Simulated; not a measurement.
Level of theory: DFT PBE, scalar-relativistic, plane waves, PAW. Settings: cutoff 420 eV, Γ-centred meshes spaced at most about 0.3 Å⁻¹, and about 0.25 Å⁻¹ or finer for metals (2π included), Gaussian smearing. No spin polarisation.

Temperature and zero-point effects are left out.

Question: Order these relaxed structures of NaH3 by energy, lowest first, with the energy over the lowest of them.
1.

```cif
data_structure
_symmetry_space_group_name_H-M 'P6_3/mmc'
_symmetry_Int_Tables_number 194
_cell_length_a 4.8720
_cell_length_b 4.8720
_cell_length_c 3.6067
_cell_angle_alpha 90.000
_cell_angle_beta 90.000
_cell_angle_gamma 120.000
_cell_volume 74.14
loop_
_atom_site_label
_atom_site_type_symbol
_atom_site_symmetry_multiplicity
_atom_site_Wyckoff_symbol
_atom_site_fract_x
_atom_site_fract_y
_atom_site_fract_z
_atom_site_occupancy
Na1 Na 2 c 0.33333 0.66667 0.25000 1
H1 H 6 h 0.92092 0.84184 0.25000 1
```

2.

```cif
data_structure
_symmetry_space_group_name_H-M 'R-3c:H'
_symmetry_Int_Tables_number 167
_cell_length_a 5.1389
_cell_length_b 5.1389
_cell_length_c 8.9608
_cell_angle_alpha 90.000
_cell_angle_beta 90.000
_cell_angle_gamma 120.000
_cell_volume 204.94
loop_
_atom_site_label
_atom_site_type_symbol
_atom_site_symmetry_multiplicity
_atom_site_Wyckoff_symbol
_atom_site_fract_x
_atom_site_fract_y
_atom_site_fract_z
_atom_site_occupancy
Na1 Na 6 b 0.33333 0.66667 0.16667 1
H1 H 18 e 0.48087 0.66667 0.41667 1
```

3.

```cif
data_structure
_symmetry_space_group_name_H-M 'R-3m:H'
_symmetry_Int_Tables_number 166
_cell_length_a 5.2058
_cell_length_b 5.2058
_cell_length_c 11.3546
_cell_angle_alpha 90.000
_cell_angle_beta 90.000
_cell_angle_gamma 120.000
_cell_volume 266.49
loop_
_atom_site_label
_atom_site_type_symbol
_atom_site_symmetry_multiplicity
_atom_site_Wyckoff_symbol
_atom_site_fract_x
_atom_site_fract_y
_atom_site_fract_z
_atom_site_occupancy
Na1 Na 6 c 0.33333 0.66667 0.42055 1
H1 H 18 h 0.16409 0.58205 0.11548 1
```

4.

```cif
data_structure
_symmetry_space_group_name_H-M 'Pm-3m'
_symmetry_Int_Tables_number 221
_cell_length_a 3.2524
_cell_length_b 3.2524
_cell_length_c 3.2524
_cell_angle_alpha 90.000
_cell_angle_beta 90.000
_cell_angle_gamma 90.000
_cell_volume 34.41
loop_
_atom_site_label
_atom_site_type_symbol
_atom_site_symmetry_multiplicity
_atom_site_Wyckoff_symbol
_atom_site_fract_x
_atom_site_fract_y
_atom_site_fract_z
_atom_site_occupancy
Na1 Na 1 a 0.00000 0.00000 0.00000 1
H1 H 3 c 0.00000 0.50000 0.50000 1
```

Answer: 3 (0 meV/atom), 1 (49 meV/atom), 2 (192 meV/atom), 4 (361 meV/atom). Forms: cell 3 R-3m; cell 1 P6_3/mmc; cell 2 R-3c; cell 4 Cu3Au (L1_2) type, Pm-3m. Counting H atoms around Na (those within 1.25 times the shortest such distance or 1.15 times the sum of covalent radii; a plus sign parts nearer from farther groups): cell 3 has Na 6; cell 1 has Na 6+6; cell 2 has Na 12; cell 4 has Na 12. All come from invented guesses. The lowest form computed isn't among them: it has space group C2/m (No. 12), 15.0 Å³/atom and lies 0.57 eV/atom below the best shown. Even the lowest of the cells shown lies +0.52 eV/atom against the elements.

With hydrogen, zero-point motion can shift such differences by 10 meV/atom or more. Cells relaxed within their symmetry can be saddle points. Some structure types and database cells were kept out of the candidates from the start, so a known form may be missing.
